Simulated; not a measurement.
A single-point run of the program (plane waves, PAW) on a 10-atom cell of AlBO₃ built on β-Ga2O3 (relaxed group Cm), with the lines that name the functional removed. The cell was relaxed beforehand with r2SCAN.

```cif
data_structure
_symmetry_space_group_name_H-M 'P 1'
_symmetry_Int_Tables_number 1
_cell_length_a 5.3607
_cell_length_b 5.3607
_cell_length_c 6.7593
_cell_angle_alpha 118.793
_cell_angle_beta 118.793
_cell_angle_gamma 30.334
_cell_volume 85.01
loop_
_atom_site_label
_atom_site_type_symbol
_atom_site_fract_x
_atom_site_fract_y
_atom_site_fract_z
_atom_site_occupancy
Al1 Al 0.69171 0.69171 0.19067 1
B1 B 0.31477 0.31477 0.82643 1
Al2 Al 0.00941 0.00941 0.70111 1
B2 B 0.96331 0.96331 0.23145 1
O1 O 0.55193 0.55193 0.27613 1
O2 O 0.40958 0.40958 0.72154 1
O3 O 0.16771 0.16771 0.67781 1
O4 O 0.89019 0.89019 0.36651 1
O5 O 0.86125 0.86125 0.98298 1
O6 O 0.14015 0.14015 0.02537 1
```

```
scf.n_extra_bands = 6 over 24 filled bands (N_el = 48.0): the run solves 30 bands
Crystal: 10 atoms, lattice volume = 85.012 Å³
Basis set: ecut = 420 eV, 1661 PW (Γ), FFT grids on a1−a2, a2, a1+a3
Symmetry: 2 space group operations
Space group: Cm (ITA 8)
k-points: 47 of 144 (time reversal used)
[warm-up without exact exchange]
SCF 1 stopped early in 3 iterations: F = -4800.794533 eV  dr2 = 4.55e-4
[exact exchange on]
SCF 2 stopped early in 6 iterations: F = -4802.261972 eV  dr2 = 6.87e-6
hybrid outer 1: dexx = +2.423e-2 eV, tail = 4.45e-5 eV
SCF 3 converged in 5 iterations: F = -4802.262226 eV  dr2 = 3.58e-10
hybrid outer 2: dexx = +1.121e-6 eV, tail = 1.01e-8 eV, Δε = 1.32e-3 eV, ΔF = 5.17e-3 eV/Å
hybrid SCF converged: 2 outer / 11 inner (+3 warm-up)
Free energy (F): -4802.262226 eV
Fermi energy:    5.290849 eV
--- Per-component energies (eV) ---
  E_band       = -144.034468
  E_kinetic    = 1222.472998
  E_local      = -2307.347113
  E_nonlocal   = 323.861308
  E_hartree    = 832.605772
  E_xc         = -456.338264
  E_vxc        = -544.646628
  E_exx        = -157.851566
  E_paw        = -2023.356493
  E_vpaw       = -187.897884
  E_ewald      = -2236.058327
  E_core_change = -0.265580
--- Forces (eV/Å), atoms counted from 1 ---
  atom   1  Al    -0.00892      0.00000    -0.08641
  atom   2  B       0.00738      0.00000      0.06826
  atom   3  Al      0.02902      0.00000      0.03241
  atom   4  B       0.03553      0.00000    -0.02870
  atom   5  O     -0.12641      0.00000    -0.04596
  atom   6  O     -0.03670      0.00000      0.05676
  atom   7  O       0.05167      0.00000      0.08424
  atom   8  O       0.03338      0.00000    -0.11024
  atom   9  O       0.01626      0.00000    -0.04932
  atom  10  O     -0.00122      0.00000      0.07880
--- Stress (GPa, compression-positive) ---
       -1.451044       0.000000       0.208261
        0.000000      -1.391100       0.000000
        0.208270       0.000000      -1.048795
  P = ⅓ Tr σ = -1.2970 GPa (-12.970 kbar)
--- Band table (eV; the first three rows and the last of 47) ---
  k-point 0: bands = […, 2.6767, 3.8094, 4.0718, 4.4035, 5.0237, 5.2824, 12.2072, 13.7881, 14.1969, 15.2973, …]
  k-point 1: bands = […, 2.8479, 3.4341, 4.0529, 4.3340, 4.7262, 5.2368, 12.5177, 13.8320, 14.4766, 15.2398, …]
  k-point 2: bands = […, 2.8424, 3.4324, 3.9810, 4.0332, 4.5344, 5.1898, 12.7678, 14.0778, 14.7869, 15.1107, …]
  k-point 46: bands = […, 2.6515, 3.4324, 3.7781, 4.0418, 4.9020, 5.2908, 13.4624, 14.0012, 14.6163, 15.2900, …]
```

bands.tsv, columns around the gap (it counts bands from 0):
```tsv
# k_distance	band_19	band_20	band_21	band_22	band_23	band_24	band_25	band_26	band_27
# fermi_ev = 5.290849
# [0, 0, 0] at k_distance = 0.000000
# [-0.2744624712, 0.2744624712, 0] at k_distance = 1.229553
# [-0.7255375288, -0.2744624712, 0] at k_distance = 1.963706
# [-0.5, -0.5, 0] at k_distance = 2.974082
# [-0.5, -0.5, 0.5] at k_distance = 3.510418
# [-0.7442260585, -0.2557739415, 0.5] at k_distance = 4.604516
# [-0.2557739415, 0.2557739415, 0.5] at k_distance = 5.307095
# [0, 0, 0.5] at k_distance = 6.452926
# [-0.5, 0, 0.5] at k_distance = 7.626407
# levels_relative_to = fermi_ev
0.000	-1.481	-1.219	-0.887	-0.267	-0.008	6.916	8.497	8.906	10.006
1.230	-2.342	-2.132	-1.600	-1.307	-0.725	8.921	9.450	11.502	12.006
1.964	-2.342	-2.132	-1.600	-1.307	-0.725	8.921	9.450	11.502	12.006
2.974	-2.055	-1.268	-1.208	-0.613	-0.084	8.076	8.565	9.558	10.423
3.510	-1.858	-1.513	-1.249	-0.389	0.000	8.172	8.710	9.325	9.999
4.605	-2.341	-2.047	-1.604	-1.413	-0.688	9.106	9.733	10.966	12.122
5.307	-2.341	-2.047	-1.604	-1.413	-0.688	9.106	9.733	10.966	12.122
6.453	-1.858	-1.310	-1.258	-0.756	-0.101	7.477	8.787	9.496	9.820
7.626	-2.368	-2.048	-1.875	-1.246	-0.684	9.433	9.658	10.888	11.954
```
In order the rows are Γ, C, C₂, Y₂, M₂, D, D₂, A, L₂.

Task: Which functional gave these numbers?
A. DDH-PBE0
B. r2SCANh
C. HSE06
D. PBE0

Result: D. PBE0. The exchange loop and the term E_exx show exact exchange. PBE0 gives an indirect gap of 6.916 eV, from M₂ to Γ; the least direct gap is 6.925 eV at Γ. Least and direct gap differ so little that the kind isn't settled. Among hybrids the size of the gap and of E_exx follows the share and range of exact exchange. The stress of a hybrid is loosely converged here. The log narrows the family; the member has to be judged from the numbers.

Command: `dft run input.yaml --threads 4 --pin off --max-ram 6451MiB --backend cpu --events-out ev --progress --plain --runs-dir out`. Wall time 2.8 min on 4 threads of Arm Neoverse V2, on a shared host, load about 0.6 per core; peak host memory 3.2 GiB.

Note: simulated data, non-magnetic, for a generated structure that need not be the stable one.
